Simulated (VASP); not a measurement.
A run of VASP 6.6.1 is set up as follows.

The input INCAR:

```
SYSTEM = Ni
PREC     = Accurate       ! precision mode
ENCUT    = 520            ! plane-wave cutoff, eV
EDIFF    = 1E-6           ! SCF threshold, eV
ISMEAR   = -1             ! smearing method
SIGMA    = 0.1            ! smearing width, eV
LREAL    = .FALSE.        ! projectors in reciprocal space
LASPH    = .TRUE.         ! aspherical terms in the spheres
NELM     = 80             ! most SCF steps
ALGO     = Normal         ! electronic algorithm
ISIF     = 2              ! what is computed and relaxed
LWAVE    = .FALSE.        ! write WAVECAR
LCHARG   = .FALSE.        ! write CHGCAR
NBANDS   = 11             ! bands
```

Contents of KPOINTS:

```
regular mesh
0
G
  23 23 23
  0 0 0
```

Contents of POSCAR:

```
Ni
1.0
    2.2588386216      0.0000000000      0.0000000000
    0.0000000000      2.2588386216      0.0000000000
    0.0000000000      0.0000000000      2.2588386216
Ni
1
Direct
    0.0000000000      0.0000000000      0.0000000000
```

Potentials or basis: VASP PAW LDA potentials, release 64 (Ni).

Launch:

```console
$ cat potpaw_LDA.64/Ni/POTCAR > POTCAR
$ mpirun -np 1 vasp_std > vasp.out
```

(1) Estimate the pressure.

(2) What does it give for the band gap on the k mesh?

Answers

(1) -0.2 GPa.

(2) none (metal or under the smearing width).

Caveat: the run has no spin polarisation.

Timing: the LDA single point behind this took 57 s on one MPI rank of Intel Xeon Platinum 8175M (Skylake/Cascade Lake). The host was shared with other jobs, which can slow a run.
